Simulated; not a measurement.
A band-structure calculation of Sc3InN4, ordered on the wurtzite lattice (Imm2) with 8 atoms a cell (no longer in that coordination) with the program, at the level PBE. The cell was relaxed beforehand with r2SCAN.

Input (YAML):
```yaml
crystal:
  lattice:
    - [5.5445388015, -1.8608495218, -0.7135297198]
    - [5.5445388015, 1.8608495218, -0.7135297198]
    - [-3.0248277665, 0.0, 5.7039033457]
  atoms:
    - { symbol: In, position: [1.031248865, 1.031248865, 0.3669317512] }
    - { symbol: Sc, position: [0.2815684375, 0.2815684375, 0.9480473967] }
    - { symbol: "N", position: [0.7728166988, 0.7728166988, 0.1057399124] }
    - { symbol: "N", position: [0.0312488235, 0.0312488235, 0.7033360524] }
    - { symbol: Sc, position: [0.5312507244, 0.5312507244, 0.8634006174] }
    - { symbol: Sc, position: [0.7809362536, 0.7809362536, 0.4474187562] }
    - { symbol: "N", position: [0.2896795221, 0.2896795221, 0.6226048983] }
    - { symbol: "N", position: [0.5312506751, 0.5312506751, 0.1925206154] }
kpoints:
  mp_grid: { grid: [8, 8, 8] }
  band_path:
    path:
      - [[0.0, 0.0, 0.0], [0.4999895741141, 0.4999895741141, 2.085177174719e-05], [0.2915475996895, 0.7084315485387, 2.085177174719e-05]]
      - [[-0.2915580255754, 0.2915580255754, -1.41848081701e-18], [0.0, 0.0, 0.0], [0.3750670180804, 0.3750670180804, -0.7501340361609]]
      - [[0.6249225558164, 0.6249225558164, -0.2498451116328], [0.4999895741141, 0.4999895741141, 2.085177174719e-05]]
      - [[0.0, 0.0, 0.0], [-1.086408099149e-10, 0.4999999998914, -0.4999999997827], [0.2499947869484, 0.7499947869484, -0.4999895738968], [0.4999947869484, 0.4999947869484, -0.4999895738968], [0.0, 0.0, 0.0], [-5.212942936794e-06, 0.4999947870571, 1.04258858736e-05], [0.2499947869484, 0.7499947869484, -0.4999895738968]]
    npoints: 10
hamiltonian:
  xc: pbe
scf:
  occupations: { method: fermi_dirac, width: 0.02 }
  n_extra_bands: 6
output:
  forces: true
  stress: true
  eigenvalues: true
  write_density: true
  write_potential: true
  elf: true
  volumetric_format: npy
```

Command: `dft run input.yaml --threads 4 --pin off --max-ram 6451MiB --backend cpu --events-out ev --progress --plain --runs-dir out`. It took 19 s on 4 threads of Arm Neoverse V2, on a shared host, load about 0.4 per core; peak host memory 0.82 GiB.

What the program printed (shortened):
```
Warning: 2 symmetry operations that the atoms keep within the bar at which the run's group was sought (crystal.symmetry.tolerance 1.0e-5, or twice it) were not taken beside the 2 unitary ones that the detection took (of a slab, those that keep its plane). […]
scf.n_extra_bands = 6 over 33 filled bands (N_el = 66.0): the run solves 39 bands
Functional definition: PBE
Crystal: 8 atoms, lattice volume = 109.668 Å³
Basis set: ecut = 420 eV, 2175 PW (Γ)
Symmetry: 2 space group operations
Space group: Cm (ITA 8)
k-points: 150 of 512 (time reversal used)
SCF iter   1: HF=-13551.464494 eV  Δρ=3.13e-3  dr2=9.06e-3
preconditioner: auto → Resta (q_TF=auto, 2.507 Å⁻¹)  ε∞=3.8  [insulator: Δε(μ)=1.599 eV  σ=0.020 eV  ℏωp=27.5 eV]
SCF iter   2: HF=-13551.463134 eV  Δρ=1.55e-3  dr2=1.30e-3
SCF iter   3: HF=-13551.463281 eV  Δρ=7.39e-4  dr2=3.53e-4
SCF iter   4: HF=-13551.463388 eV  Δρ=1.56e-4  dr2=2.72e-5
SCF iter   5: HF=-13551.463449 eV  Δρ=7.64e-5  dr2=7.01e-6
SCF iter   6: HF=-13551.463450 eV  Δρ=3.40e-5  dr2=1.49e-6
SCF iter   7: HF=-13551.463450 eV  Δρ=8.98e-6  dr2=1.17e-7
SCF iter   8: HF=-13551.463450 eV  Δρ=3.36e-6  dr2=1.22e-8
SCF 1 converged in 8 iterations: F = -13551.463450 eV  dr2 = 1.22e-8
Free energy (F): -13551.463450 eV
Fermi energy:    11.043940 eV
--- Forces (eV/Å), atoms counted from 1 ---
  atom   1  In    -0.00640      0.00000      0.01224
  atom   2  Sc      0.00000      0.00000      0.00061
  atom   3  N     -0.11723      0.00000    -0.06466
  atom   4  N     -0.06701      0.00000      0.12631
  atom   5  Sc      0.00357      0.00000    -0.00644
  atom   6  Sc    -0.00071      0.00000    -0.00020
  atom   7  N       0.11966      0.00000      0.06086
  atom   8  N       0.06810      0.00000    -0.12868
--- Stress (GPa, compression-positive) ---
        2.497254       0.000000       0.111438
        0.000000       2.231275       0.000000
        0.111438       0.000000       2.337815
  P = ⅓ Tr σ = 2.3554 GPa (23.554 kbar)
```

Levels along the path, in eV from the valence top (v1 is the last filled band, c1 the first empty one):
```csv
point,distance (1/Å),v3,v2,v1,c1,c2,c3
Γ,0.00,-1.50,-1.27,0.00,1.70,3.00,3.04
·,0.34,-1.81,-1.19,-0.75,2.27,2.94,3.02
X,0.69,-1.62,-1.30,-0.85,2.39,2.50,3.02
·,1.04,-1.34,-1.30,-0.84,1.66,2.34,3.24
F₀,1.39,-1.23,-1.19,-0.81,1.61,2.09,3.32
Σ₀,1.39,-1.23,-1.19,-0.81,1.61,2.09,3.32
·,1.79,-1.37,-1.12,-0.78,2.17,2.44,3.22
·,2.28,-1.51,-1.23,-0.03,1.83,2.91,3.07
Γ,2.38,-1.50,-1.27,0.00,1.70,3.00,3.04
·,2.67,-1.35,-1.34,-0.28,2.31,2.84,3.18
·,3.03,-1.55,-0.99,-0.99,2.51,2.80,3.32
Λ₀,3.11,-1.59,-1.11,-0.94,2.46,2.68,3.32
G₀,3.11,-1.59,-1.11,-0.94,2.46,2.68,3.32
·,3.18,-1.61,-1.21,-0.90,2.43,2.59,3.24
·,3.30,-1.62,-1.30,-0.85,2.39,2.51,3.04
X,3.35,-1.62,-1.30,-0.85,2.39,2.50,3.02
Γ,3.35,-1.50,-1.27,0.00,1.70,3.00,3.04
·,3.54,-1.57,-1.20,-0.13,2.13,2.84,3.00
·,4.03,-1.27,-1.03,-0.90,2.59,2.76,2.87
R,4.32,-1.30,-1.05,-0.79,2.50,2.56,3.03
·,4.39,-1.25,-1.05,-0.80,2.52,2.56,3.02
·,4.57,-1.22,-0.98,-0.70,2.54,2.79,2.93
W,4.67,-1.24,-1.01,-0.61,2.55,2.91,2.92
·,4.84,-1.33,-1.08,-0.59,2.57,2.75,3.06
·,5.26,-1.61,-1.27,-0.54,2.70,3.05,3.33
S,5.51,-1.59,-1.18,-0.67,2.71,2.92,3.45
·,5.63,-1.55,-1.22,-0.63,2.64,2.93,3.40
·,5.93,-1.51,-1.32,-0.21,1.98,2.98,3.07
Γ,6.11,-1.50,-1.27,0.00,1.70,3.00,3.04
·,6.29,-1.53,-1.22,-0.14,2.10,2.78,3.07
·,6.75,-1.55,-1.42,-0.52,2.09,2.73,2.79
T,7.02,-1.46,-1.24,-0.54,2.27,2.44,2.70
·,7.12,-1.43,-1.22,-0.54,2.30,2.47,2.72
·,7.36,-1.27,-1.05,-0.60,2.59,2.74,2.80
W,7.51,-1.24,-1.01,-0.61,2.55,2.91,2.92
```

Planar averages along the third cell vector, from rho_z.tsv and v_z.tsv (valence density with its augmentation; electrostatic potential energy of an electron, of which only differences have a meaning):
```csv
z (Å),ρ (e/Å³),v_es (eV)
0.00,0.599,4.16
0.14,0.544,4.97
0.43,0.484,6.04
0.57,0.482,6.12
0.86,0.509,5.98
1.00,0.513,6.02
1.29,0.478,6.21
1.43,0.462,6.17
1.58,0.462,5.95
1.87,0.536,5.00
2.01,0.621,4.34
2.30,0.831,2.50
2.44,0.901,1.61
2.58,0.918,1.00
2.87,0.810,1.12
3.01,0.725,1.96
3.30,0.563,4.40
3.44,0.503,5.48
3.73,0.453,6.54
3.87,0.462,6.46
4.02,0.483,6.22
4.30,0.514,5.89
4.45,0.507,5.91
4.73,0.485,6.13
4.88,0.494,5.97
5.02,0.522,5.46
5.31,0.630,3.82
5.45,0.701,2.80
5.74,0.821,1.22
5.88,0.832,1.08
6.17,0.738,2.22
6.31,0.666,3.21
```

With PBE the valence top lies at Γ and the conduction bottom at X–F₀ (0.80 of the way from X), 1.50 eV higher; the smallest vertical gap, at Γ, is 1.70 eV. With the atoms held, the mean pressure is +2.36 GPa (compression positive). The largest force is 0.15 eV/Å.

Spin-unpolarised throughout. Whether this structure exists isn't addressed.

No spin-orbit coupling is included; it can move band edges with weight on the heavy atoms by tenths of an eV.
